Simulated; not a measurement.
Structure: a free-standing 2H monolayer of SnO₂, at its r2SCAN minimum. In-plane lattice: a = 3.062 Å, b = 3.062 Å, γ = 120.0°; thickness between the outer nuclei 2.41 Å. Around Sn lie 6 O at 2.14 Å; around O lie 3 Sn at 2.14 Å.

```yaml
crystal:
  lattice:
    - [3.06210, 0.00000, 0.00000]
    - [-1.53105, 2.65186, 0.00000]
    - [0.00000, 0.00000, 28.88642]
  atoms:
    - { symbol: Sn, position: [0.33333, 0.66667, 0.31157] }
    - { symbol: O, position: [0.66667, 0.33333, 0.35337] }
    - { symbol: O, position: [0.66667, 0.33333, 0.26976] }
```
The sheet repeats along a and b alone.

The questions ask for values computed with an electronic-structure code on this geometry. These are computed values for a non-magnetic cell that may be hypothetical; none is a measurement.

**Question.** What gap does r2SCAN give, and where are the band edges?

**Answer.** r2SCAN gives an indirect gap of 1.04 eV, from K to Γ; the least direct gap is 1.77 eV at Γ.

**Question.** What does LDA give for the gap (12×12×1 mesh)?

**Answer.** With LDA the valence top lies at K and the conduction bottom at Γ, 0.57 eV higher; the smallest vertical gap, at Γ, is 1.30 eV. The gap differs by -0.47 eV from r2SCAN's.

**Question.** What does PBE+SOC give for the gap (12×12×1 mesh)?

**Answer.** With PBE+SOC the valence top lies at K and the conduction bottom at Γ, 0.67 eV higher; the smallest vertical gap, at Γ, is 1.39 eV. Spin-orbit coupling itself accounts for 0.00 eV. The gap differs by -0.37 eV from r2SCAN's.

**Question.** Estimate the gap with LC-ωPBE on 6×6×1.

**Answer.** With LC-ωPBE the valence top lies at K and the conduction bottom at Γ, 7.34 eV higher; the smallest vertical gap, at Γ, is 7.98 eV. The gap differs by +6.30 eV from r2SCAN's.

**Question.** Order these levels by the gap that they give, smallest first.
A. LDA
B. r2SCAN
C. PBE
D. r2SCAN0
E. LC-ωPBE
F. PBE0
G. HSE06

**Answer.** A (0.57 eV), C (0.67 eV), B (1.04 eV), G (1.97 eV), F (2.71 eV), D (3.00 eV), E (7.34 eV).

Only the levels marked +SOC include spin-orbit coupling.

The meshes of the hybrids are coarse, so their gaps aren't converged to the digits shown.

Run times: 10 timed runs behind this (inputs of 3 atoms) took 7.9 to 65 s of wall time each (median 22 s), on one thread of AMD EPYC 7R13 (Zen 3), plus one NVIDIA H100 GPU for 7 of the runs. Among them: LDA single point, 10 s on one thread; r2SCAN relaxation, 20 s on one NVIDIA H100 GPU, with one thread; r2SCAN single point, 22 s on one thread; LC-wPBE single point, 33 s on one NVIDIA H100 GPU, with one thread; PBE0 single point, 36 s on one NVIDIA H100 GPU, with one thread; r2SCAN0 single point, 65 s on one NVIDIA H100 GPU, with one thread. This isn't a like-for-like benchmark. The hosts were shared, so the times are rough. The program was a development build.
